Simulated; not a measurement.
## Ti4AlN3 under strain: Coordination and ¹⁴N quadrupole coupling

Cell: a structure deposited in the COD, relaxed with PBE at fixed cell and then changed (z compressed by 2 %, ions relaxed).

```
Ti Al N
1.0
     2.99100    0.00000    0.00000
    -1.49550    2.59028    0.00000
     0.00000    0.00000   22.92808
Ti Al N
8 2 6
Direct
  0.00000 0.00000 0.15523
  0.00000 0.00000 0.65523
  0.00000 0.00000 0.34477
  0.00000 0.00000 0.84477
  0.33333 0.66667 0.05416
  0.66667 0.33333 0.55416
  0.33333 0.66667 0.44584
  0.66667 0.33333 0.94584
  0.33333 0.66667 0.25000
  0.66667 0.33333 0.75000
  0.00000 0.00000 0.00000
  0.00000 0.00000 0.50000
  0.66667 0.33333 0.10623
  0.33333 0.66667 0.60623
  0.66667 0.33333 0.39377
  0.33333 0.66667 0.89377
```

Atom numbers follow the list; atoms alike are taken as one site, whose name carries the number of the first.

Level of theory: DFT, PBE, plane waves and PAW, scalar-relativistic, 420 eV cutoff, Γ-centred 14×14×2 k-points, Fermi–Dirac smearing 0.05 eV.

Q(¹⁴N) = 20.44 mb.

(1) Order the N environments from the weakest to the strongest quadrupole coupling.
A. N13: 6 Ti at 2.06–2.10 Å
B. N11: 6 Ti at 2.13 Å

Results:

(1) A (0.017 MHz, η = 0.00), B (0.230 MHz, η = 0.00).

An axis of threefold or higher order runs through N13 and N11, so V_zz lies along it and η is zero.

With no gap above 0.1 eV, as in a metal, the gradients converge slowly in k; expect changes of a tenth or more on a denser mesh. At this changed cell the PBE pressure is 5 GPa.

The run behind this (16 atoms in its input) took 28 s of wall time on 4 threads of Intel Xeon Platinum 8259CL (Skylake/Cascade Lake), with a peak memory of 1.1 GiB. Launch command: `dft run input.yaml --threads 4 --pin off --max-ram 8192MiB --backend cpu --events-out ev --progress --plain --runs-dir out`. The host was shared, and the program was a development build.
